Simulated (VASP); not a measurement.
# HfO2 in VASP: further runs

Aim: see how the results for HfO2 move with the level of theory and the settings. Levels: LDA, PBEsol. Tasks: single point.

Everything below comes from runs of VASP 6.6.1. Logs are shortened: lines on timing, memory, paths and dates and some standing lists are left out, and cuts for length are marked.

**1. The slab as given**

The cell holds a slab with vacuum, 18 atoms: a = 3.599 Å, b = 3.599 Å, c = 31.163 Å, α = 90.00°, β = 90.00°, γ = 120.00°.

The cell was built by a generator and needn't be a form met in nature.

**2. Single point, LDA**

File INCAR:

```
PREC = Accurate
ENCUT = 520
EDIFF = 1E-7
ISMEAR = 0
SIGMA = 0.02
LREAL = Auto
LASPH = True
NELM = 100
ALGO = Fast
ISIF = 2
LWAVE = False
LCHARG = False
LDIPOL = True
IDIPOL = 3
DIPOL = 0.5 0.5 0.500
GGA = CA
NBANDS = 81
```

File KPOINTS:

```
Automatic mesh
0
Gamma
  10 10 1
```

File POSCAR:

```
HfO2
1.0
    3.5991735162      0.0000000000      0.0000000000
   -1.7995867581      3.1169756977      0.0000000000
    0.0000000000      0.0000000000     31.1629207860
O Hf
12 6
Direct
    0.6666666667      0.3333333333      0.2458896734
    0.3333333333      0.6666666667      0.2931283041
    0.0000000000      0.0000000000      0.3379694028
    0.6666666667      0.3333333333      0.3838738077
    0.3333333333      0.6666666667      0.4311444681
    0.0000000000      0.0000000000      0.4766655137
    0.6666666667      0.3333333333      0.5233344853
    0.3333333333      0.6666666667      0.5688555399
    0.0000000000      0.0000000000      0.6161262036
    0.6666666667      0.3333333333      0.6620306018
    0.3333333333      0.6666666667      0.7068716924
    0.0000000000      0.0000000000      0.7541103183
    0.0000000000      0.0000000000      0.2703593715
    0.3333333333      0.6666666667      0.3610908940
    0.6666666667      0.3333333333      0.4538706489
    0.0000000000      0.0000000000      0.5461293471
    0.3333333333      0.6666666667      0.6389091028
    0.6666666667      0.3333333333      0.7296406248
```

Potentials or basis: VASP PAW LDA potentials, release 64 (O, Hf_pv).

On the command line:

```
$ cat potpaw_LDA.64/O/POTCAR potpaw_LDA.64/Hf_pv/POTCAR > POTCAR
$ mpirun -np 1 vasp_std > vasp.out
```

OUTCAR:

```text
PREC = Accurate
   ENCUT = 520
   EDIFF = 1E-7
   ISMEAR = 0
   LREAL = Auto
   LASPH = True
   NELM = 100
   ISIF = 2
   GGA = CA

 ion  position               nearest neighbor table
   1  0.667  0.333  0.246-  13 2.21  13 2.21  13 2.21
   2  0.333  0.667  0.293-  14 2.12  13 2.20  13 2.20  13 2.20
   3  0.000  0.000  0.338-  13 2.11  14 2.20  14 2.20  14 2.20
   4  0.667  0.333  0.384-  15 2.18  14 2.20  14 2.20  14 2.20
   5  0.333  0.667  0.431-  14 2.18  15 2.20  15 2.20  15 2.20
   6  0.000  0.000  0.477-  16 2.16  15 2.20  15 2.20  15 2.20
   7  0.667  0.333  0.523-  15 2.16  16 2.20  16 2.20  16 2.20
   8  0.333  0.667  0.569-  17 2.18  16 2.20  16 2.20  16 2.20
   9  0.000  0.000  0.616-  16 2.18  17 2.20  17 2.20  17 2.20
  10  0.667  0.333  0.662-  18 2.11  17 2.20  17 2.20  17 2.20
  11  0.333  0.667  0.707-  17 2.12  18 2.20  18 2.20  18 2.20
  12  0.000  0.000  0.754-  18 2.21  18 2.21  18 2.21
  13  0.000  0.000  0.270-   3 2.11   2 2.20   2 2.20   2 2.20   1 2.21   1 2.21   1 2.21  14 3.51
                            14 3.51  14 3.51
  14  0.333  0.667  0.361-   2 2.12   5 2.18   4 2.20   4 2.20   4 2.20   3 2.20   3 2.20   3 2.20
                            13 3.51  13 3.51  13 3.51  15 3.56  15 3.56  15 3.56
  15  0.667  0.333  0.454-   7 2.16   4 2.18   5 2.20   5 2.20   5 2.20   6 2.20   6 2.20   6 2.20
                            16 3.55  16 3.55  16 3.55  14 3.56  14 3.56  14 3.56
  16  0.000  0.000  0.546-   6 2.16   9 2.18   8 2.20   8 2.20   8 2.20   7 2.20   7 2.20   7 2.20
                            15 3.55  15 3.55  15 3.55  17 3.56  17 3.56  17 3.56
  17  0.333  0.667  0.639-  11 2.12   8 2.18   9 2.20   9 2.20   9 2.20  10 2.20  10 2.20  10 2.20
                            18 3.51  18 3.51  18 3.51  16 3.56  16 3.56  16 3.56
  18  0.667  0.333  0.730-  10 2.11  11 2.20  11 2.20  11 2.20  12 2.21  12 2.21  12 2.21  17 3.51
                            17 3.51  17 3.51

  LATTYP: Found a hexagonal cell.
 ALAT       =     3.5991735162
 C/A-ratio  =     8.6583546600

  Lattice vectors:

 A1 = (   3.5991735162,   0.0000000000,   0.0000000000)
 A2 = (  -1.7995867581,   3.1169756977,   0.0000000000)
 A3 = (   0.0000000000,   0.0000000000,  31.1629207860)

Analysis of symmetry for initial positions (statically):
=====================================================================
 Subroutine PRICEL returns:
 Original cell was already a primitive cell.

 Routine SETGRP: Setting up the symmetry group for a
 hexagonal supercell.

 Subroutine GETGRP returns: Found 12 space group operations
 (whereof  6 operations were pure point group operations)
 out of a pool of 24 trial point group operations.

The static configuration has the point symmetry C_3v.
 The point group associated with its full space group is D_3d.

Analysis of symmetry for dynamics (positions and initial velocities):
=====================================================================
 Subroutine PRICEL returns:
 Original cell was already a primitive cell.

 Routine SETGRP: Setting up the symmetry group for a
 hexagonal supercell.

 Subroutine GETGRP returns: Found 12 space group operations
 (whereof  6 operations were pure point group operations)
 out of a pool of 24 trial point group operations.

The dynamic configuration has the point symmetry C_3v.
 The point group associated with its full space group is D_3d.

 Subroutine INISYM returns: Found 12 space group operations
 (whereof  6 operations are pure point group operations),
 and found     1 'primitive' translations

----------------------------------------------------------------------------------------

                                     Primitive cell

  volume of cell :     349.6024

  direct lattice vectors                    reciprocal lattice vectors
     3.599173516  0.000000000  0.000000000     0.277841564  0.160411902  0.000000000
    -1.799586758  3.116975698  0.000000000     0.000000000  0.320823804  0.000000000
     0.000000000  0.000000000 31.162920786     0.000000000  0.000000000  0.032089418

  length of vectors
     3.599173516  3.599173516 31.162920786     0.320823804  0.320823804  0.032089418

  position of ions in fractional coordinates (direct lattice)
     0.666666667  0.333333333  0.245889673
     0.333333333  0.666666667  0.293128304
     0.000000000  0.000000000  0.337969403
     0.666666667  0.333333333  0.383873808
     0.333333333  0.666666667  0.431144468
[... 54 lines left out ...]
     0.000000000  0.000000000  0.000000000

 Subroutine IBZKPT returns following result:
 ===========================================

 Found     14 irreducible k-points:

 Following reciprocal coordinates:
            Coordinates               Weight
  0.000000  0.000000  0.000000      1.000000
  0.100000 -0.000000  0.000000      6.000000
  0.200000 -0.000000  0.000000      6.000000
  0.300000  0.000000  0.000000      6.000000
  0.400000  0.000000  0.000000      6.000000
  0.500000  0.000000  0.000000      3.000000
  0.100000  0.100000  0.000000      6.000000
  0.200000  0.100000  0.000000     12.000000
  0.300000  0.100000  0.000000     12.000000
  0.400000  0.100000  0.000000     12.000000
  0.200000  0.200000  0.000000      6.000000
  0.300000  0.200000  0.000000     12.000000
  0.400000  0.200000  0.000000      6.000000
  0.300000  0.300000  0.000000      6.000000
   k-points           NKPTS =     14   k-points in BZ     NKDIM =     14   number of bands    NBANDS=     81
   number of dos      NEDOS =    301   number of ions     NIONS =     18
   total plane-waves  NPLWV = 188160
   dimension x,y,z NGX =    28 NGY =   28 NGZ =  240
   dimension x,y,z NGXF=    56 NGYF=   56 NGZF=  480
   ions per type =              12   6
   NGX,Y,Z   is equivalent  to a cutoff of  12.93, 12.93, 12.80 a.u.
   NGXF,Y,Z  is equivalent  to a cutoff of  25.87, 25.87, 25.61 a.u.
 SYSTEM =  unknown system
   PREC   = accura    normal or accurate (medium, high low for compatibility)
   ISTART =      0    job   : 0-new  1-cont  2-samecut
   ICHARG =      2    charge: 1-file 2-atom 10-const
   ISPIN  =      1    spin polarized calculation?
   LNONCOLLINEAR =      F non collinear calculations
   LSORBIT =      F    spin-orbit coupling
   LASPH  =      T    aspherical Exc in radial PAW
   ENCUT  =  520.0 eV  38.22 Ry    6.18 a.u.   6.69  6.69 57.94*2*pi/ulx,y,z
   NELM   =    100;   NELMIN=  2; NELMDL= -5     # of ELM steps
   EDIFF  = 0.1E-06   stopping-criterion for ELM
   LREAL  =      T    real-space projection
   EDIFFG = 0.1E-05   stopping-criterion for IOM
   NSW    =      0    number of steps for IOM
   IBRION =     -1    ionic relax: 0-MD 1-quasi-New 2-CG
   NFREE  =      0    steps in history (QN), initial steepest desc. (CG)
   ISIF   =      2    stress and relaxation
   ISYM   =      2    0-nonsym 1-usesym 2-fastsym
   POTIM  = 0.5000    time-step for ionic-motion
   TEBEG  =    0.0;   TEEND  =   0.0 temperature during run
   PSTRESS=    0.0 pullay stress
   NELECT =     132.0000    total number of electrons
   NUPDOWN=      -1.0000    fix difference up-down
   EMIN   =  10.00;   EMAX   =-10.00  energy-range for DOS
   EFERMI =   0.00;   METHOD = LEGACY
   ISMEAR =     0;   SIGMA  =   0.02  broadening in eV -4-tet -1-fermi 0-gaus
   EFERMI_NEDOS =   21; number of points for ismear=-14 and -15
   IALGO  =     68    algorithm
   IMIX   =      4    mixing-type and parameters
     AMIX     =   0.40;   BMIX     =  1.00
     AMIX_MAG =   1.60;   BMIX_MAG =  1.00
  volume/ion in A,a.u.               =      19.42       131.07
  Fermi-wavevector in a.u.,A,eV,Ry     =   1.183245  2.236009 19.049093  1.400069
  Thomas-Fermi vector in A             =   2.319483
   LORBIT       =      0    0 simple, 1 ext, 2 COOP (PROOUT), +10 PAW based schemes
   GGA     = CA    functional components
   LHFCALC =     F    Hartree Fock is set to
   AEXX    =    0.0000 exact exchange contribution
   IVDW    =     0    specifies the selected vdW correction
   LEPSILON=     F    determine dielectric tensor
   LRPA    =     F    only Hartree local field effects (RPA)
 non-spin polarized calculation
 RMM-DIIS sequential band-by-band and
 Gauss-broadening in eV      SIGMA  =   0.02
  energy-cutoff  :      520.00
  volume of cell :      349.60
 maximum number of plane-waves:      9499
 NGX is ok and might be reduce to    28
   NGX = 13   NGY = 13   NGZ =115

 dipolmoment           0.000000      0.000000      0.000000 electrons x Angstroem

 number of electron     132.0000011 magnetization

 dipolmoment           0.000000      0.000000     -0.000000 electrons x Angstroem

 Free energy of the ion-electron system (eV)
  ---------------------------------------------------
  ext. energy  EPLUGINS =         0.00000000
  ---------------------------------------------------
  free energy    TOTEN  =      -196.13657679 eV

  energy without entropy =     -196.13657679  energy(sigma->0) =     -196.13657679

 E-fermi :  -0.7940     XC(G=0):  -7.3471

 val. band max:       -0.9624423550   @ k =   0.5000   0.0000   0.0000
 cond. band min:       2.8089332379   @ k =   0.5000   0.0000   0.0000
 fundamental gap:      3.7713755929
 Fermi energy:        -0.7939961608

 k-point     1 :       0.0000    0.0000    0.0000
  band No.  band energies     occupation
      1     -30.8395      2.00000
      2     -30.7659      2.00000
      3     -30.6670      2.00000
      4     -30.5377      2.00000
      5     -30.4424      2.00000
      6     -30.4424      2.00000
[... 1123 lines left out ...]
     77       4.4240      0.00000
     78       4.4397      0.00000
 [bands above 78 left out]

------------------------ aborting loop because EDIFF is reached ----------------------------------------

 vacuum level on the upper side and lower side of the slab       (xc-potential included)        -0.074        -0.074

  FORCE on cell =-STRESS in cart. coord.  units (eV):
  Direction    XX          YY          ZZ          XY          YZ          ZX
  --------------------------------------------------------------------------------------
  -------------------------------------------------------------------------------------
  Total      -22.7728330    -22.7728330    -10.5671151     -0.0000000      0.0000000      0.0000000
  in kB     -104.3646179   -104.3646179    -48.4275684     -0.0000000      0.0000000      0.0000000
  external PRESSURE =     -85.7189347 kB  Pullay stress =       0.0000000 kB

 VOLUME and BASIS-vectors are now :
 -----------------------------------------------------------------------------
  energy-cutoff  :      520.00
  volume of cell :      349.60
      direct lattice vectors                 reciprocal lattice vectors
     3.599173516  0.000000000  0.000000000     0.277841564  0.160411902  0.000000000
    -1.799586758  3.116975698  0.000000000     0.000000000  0.320823804  0.000000000
     0.000000000  0.000000000 31.162920786     0.000000000  0.000000000  0.032089418

 POSITION                                       TOTAL-FORCE (eV/Angst)
 -----------------------------------------------------------------------------------
      1.79959      1.03899      7.66264         0.000000     -0.000000      0.366190
     -0.00000      2.07798      9.13473        -0.000000      0.000000      0.057813
      0.00000      0.00000     10.53211         0.000000      0.000000     -0.031464
      1.79959      1.03899     11.96263        -0.000000     -0.000000      0.015322
     -0.00000      2.07798     13.43572        -0.000000     -0.000000     -0.020025
      0.00000      0.00000     14.85429         0.000000     -0.000000      0.025536
[... 10 lines left out ...]
     -0.00000      2.07798     19.91027        -0.000000     -0.000000      0.038871
      1.79959      1.03899     22.73773        -0.000000     -0.000000     -0.304646
 -----------------------------------------------------------------------------------
    total drift:                                0.000000      0.000000     -0.000390

  FREE ENERGIE OF THE ION-ELECTRON SYSTEM (eV)
  ---------------------------------------------------
  free  energy   TOTEN  =      -196.1365767870 eV

  energy  without entropy=     -196.1365767870  energy(sigma->0) =     -196.13657679

 vacuum level on the upper side and lower side of the slab         6.124         6.124
```

Run time: 11 min. Hardware: 1 thread of Intel Xeon Platinum 8559C (Emerald Rapids), shared host; peak memory 0.49 GiB.

What came out:

- Free energy: -196.1366 eV
- Largest force: 0.366 eV/Å
- Band gap on the k mesh: 3.77 eV, direct

Forces in eV/Å, atoms in the order of the input:
```
O    0.000  0.000  0.366
O    0.000  0.000  0.058
O    0.000  0.000 -0.031
O    0.000  0.000  0.015
O    0.000  0.000 -0.020
O    0.000  0.000  0.026
O    0.000  0.000 -0.026
O    0.000  0.000  0.020
O    0.000  0.000 -0.015
O    0.000  0.000  0.031
O    0.000  0.000 -0.058
O    0.000  0.000 -0.366
Hf   0.000  0.000  0.305
Hf   0.000  0.000 -0.039
Hf   0.000  0.000  0.008
Hf   0.000  0.000 -0.008
Hf   0.000  0.000  0.039
Hf   0.000  0.000 -0.305
```

Levels at points of the mesh, in eV from the valence-band top:
```tsv
k point	band 64	band 65	band 66	band 67	band 68	band 69
(0.00, 0.00, 0.00)	-0.45	-0.40	-0.40	3.85	3.85	4.14
(0.50, 0.00, 0.00)	-0.37	-0.11	0.00	3.77	4.09	4.43
```

Caveat: spin-orbit coupling is left out, which moves the levels of the heavy elements. A hybrid or GW would open this gap; LDA tends to underestimate it.

**3. Single point, PBEsol**

File INCAR:

```
PREC     = Accurate       # precision mode
ENCUT    = 520            # plane-wave cutoff, eV
EDIFF    = 1E-6           # SCF threshold, eV
ISMEAR   = 0              # smearing method
SIGMA    = 0.02           # smearing width, eV
LREAL    = Auto         
LASPH    = True           # aspherical terms in the spheres
NELM     = 100            # most SCF steps
ALGO     = Fast           # electronic algorithm
ISIF     = 2              # what is computed and relaxed
LWAVE    = False          # write WAVECAR
LCHARG   = True           # write CHGCAR
LDIPOL   = True         
IDIPOL   = 3            
DIPOL    = 0.5 0.5 0.500
GGA      = PS             # functional
LELF     = True           # ELF
LVHAR    = True         
LVACPOTAV= True         
NBANDS   = 81             # bands
```

File KPOINTS:

```
regular mesh
0
Gamma
  10 10 1
```

POSCAR is that of step 2.

Potentials or basis: VASP PAW PBE potentials, release 64 (O, Hf_pv).

On the command line:

```
$ cat potpaw_PBE.64/O/POTCAR potpaw_PBE.64/Hf_pv/POTCAR > POTCAR
$ mpirun -np 1 vasp_std > vasp.out
```

Wall time 12 min (1 thread of Intel Xeon Platinum 8488C (Sapphire Rapids), shared host); peak memory 0.56 GiB.

Results (log left out):

| Property | Result |
| --- | --- |
| Free energy | -188.1047 eV |
| Largest force | 0.137 eV/Å |
| Band gap on the k mesh | 3.85 eV, direct |
| Ionisation potential of the upper face | 6.84 eV |

Forces in eV/Å, atoms in the order of the input:
```
O    0.000  0.000  0.093
O    0.000  0.000  0.021
O    0.000  0.000  0.000
O    0.000  0.000  0.005
O    0.000  0.000 -0.016
O    0.000  0.000  0.013
O    0.000  0.000 -0.013
O    0.000  0.000  0.016
O    0.000  0.000 -0.005
O    0.000  0.000  0.000
O    0.000  0.000 -0.021
O    0.000  0.000 -0.093
Hf   0.000  0.000  0.137
Hf   0.000  0.000 -0.018
Hf   0.000  0.000  0.003
Hf   0.000  0.000 -0.003
Hf   0.000  0.000  0.018
Hf   0.000  0.000 -0.137
```

Levels at points of the mesh, in eV from the valence-band top:
```
           k point  band 64  band 65  band 66  band 67  band 68  band 69
(0.00, 0.00, 0.00)    -0.45    -0.41    -0.41     3.95     3.95     4.23
(0.50, 0.00, 0.00)    -0.37    -0.11     0.00     3.85     4.16     4.51
```

Caveat: the PAW data sets were made with another functional, which shifts forces and pressure a little; spin-orbit coupling is left out, which moves the levels of the heavy elements. A hybrid or GW would open this gap; PBEsol tends to underestimate it.
